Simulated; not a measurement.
Crystal: HgS.

```xyz
2
Lattice="3.6462 0.0000 0.0000 -1.8231 3.1577 0.0000 0.0000 0.0000 5.8650" Properties=species:S:1:pos:R:3 pbc="T T T"
Hg    0.0000    2.1051    0.0000
S     1.8231    1.0526    2.9325
```

The cell was built by a generator and needn't be a form met in nature.

| Quantity | Value |
| --- | --- |
| Program | unnamed code |
| Task | relaxation of cell and atoms |
| Functional | LDA |
| Potentials or basis | built-in PAW |
| Cutoff | 420 eV (not typed: the program's choice for these potentials) |
| k mesh | 8 × 8 × 5 |
| Occupations | fermi-dirac, width 0.05 eV |
| Spin | no spin polarisation |

At the start: volume 33.76 Å³/atom.

Problem. How do energy, volume and symmetry change on relaxing?

Solution. It ends after 14 steps and the volume is 20.14 Å³/atom (-40.4 %); space group P-6m2 (No. 187, to 0.05 Å).

The path:
| step | energy change (eV) | largest force (eV/Å) | volume (Å³) |
| --- | --- | --- | --- |
| 1 | 0.0000 | 0.0000 | 67.53 |
| 2 | -0.5589 | 0.0000 | 58.57 |
| 3 | -1.1089 | 0.0000 | 50.61 |
| 4 | -1.5391 | 0.0000 | 43.85 |
| 5 | -1.7367 | 0.0000 | 38.48 |
| 6 | -1.8239 | 0.0000 | 36.77 |
| 7 | -2.0423 | 0.0000 | 36.89 |
| 8 | -2.3686 | 0.0000 | 37.84 |
| 9 | -2.5355 | 0.0000 | 37.69 |
| 10 | -2.5973 | 0.0000 | 40.59 |
| 11 | -2.6030 | 0.0000 | 40.35 |
| 12 | -2.6036 | 0.0000 | 40.26 |
| 13 | -2.6036 | 0.0000 | 40.27 |
| 14 | -2.6021 | 0.0000 | 40.27 |

Final structure:
```
Hg S
1.0
     3.67613    0.00000    0.00000
    -1.83806    3.18362    0.00000
     0.00000    0.00000    3.44125
Hg S
1 1
Direct
  0.33333 0.66667 0.00000
  0.66667 0.33333 0.50000
```

Caveat: the volume moved by over 15 %; the plane-wave basis is chosen anew once the cell has moved, so the energies of steps on either side of that aren't comparable; the PAW data sets come from PBE, with cores solved anew for the run's functional, which leaves a small shift of forces and pressure.

The LDA cell relaxation behind this (2 atoms in its input) took 10 s on 2 threads of Intel Xeon 6975P-C (Granite Rapids), with a peak memory of 0.42 GiB. Command: `dft run input.yaml --threads 2 --pin off --max-ram 5632MiB --backend cpu --events-out ev --progress --plain --runs-dir out`. The host was shared, and the program was a development build.
